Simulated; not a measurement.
Theory: DFT PBE, scalar-relativistic, plane waves, PAW. All cells share a 420 eV cutoff and Γ-centred k meshes spaced at most about 0.3 Å⁻¹ (about 0.25 or finer for metals, 2π included). No spin polarisation in the final relaxations.

All energies are static (0 K, no zero-point motion). All come from trial cells, and lower structures may exist.

**Question.** Order these relaxed structures of AlBSb₂ by energy, lowest first, with the energy over the lowest of them.
1.

Space group P-4m2 (No. 115). a = 4.023 Å, b = 4.023 Å, c = 5.925 Å, α = 90.00°, β = 90.00°, γ = 90.00°
| atom | site | symmetry | x | y | z |
| --- | --- | --- | --- | --- | --- |
| Al | 1a | -4m2 | 0.0000 | 0.0000 | 0.0000 |
| B | 1c | -4m2 | 0.5000 | 0.5000 | 0.5000 |
| Sb | 2g | 2mm. | 0.5000 | 0.0000 | 0.7137 |

2.

Space group R3m:H (No. 160). a = 4.048 Å, b = 4.048 Å, c = 20.413 Å, α = 90.00°, β = 90.00°, γ = 120.00°
```tsv
atom	site	symmetry	x	y	z
Al	3a	3m	0.0000	0.0000	0.1237
B	3a	3m	0.3333	0.6667	0.2903
Sb	3a	3m	0.6667	0.3333	0.3249
Sb	3a	3m	0.3333	0.6667	0.1778
```

**Answer.** 1 (0 meV/atom), 2 (22 meV/atom). Forms: 1 Al and B ordered on zinc blende sites, P-4m2; 2 Al and B ordered on zinc blende sites, R3m. Counting Sb atoms around Al and B (those within 1.25 times the shortest such distance or 1.15 times the sum of covalent radii): cell 1 has Al 4, B 4; cell 2 has Al 4, B 4. Even the lowest lies +0.28 eV/atom against the elements.

Spin–orbit coupling, which can matter for Sb, is left out. Cells relaxed within their symmetry can be saddle points. Some structure types and database cells were kept out of the candidates from the start, so a known form may be missing.

Time and hardware: of two of the runs behind this (PBE cell relaxation; inputs of 4 atoms), the shorter took 2.2 min of wall time and the longer 4.2 min, on one thread of AMD EPYC 7R43 (Zen 3). Launch command: `dft run input.yaml --threads 1 --pin off --max-ram 2560MiB --backend cpu --events-out ev --progress --plain --runs-dir out`. The hosts were shared, and the program was a development build.
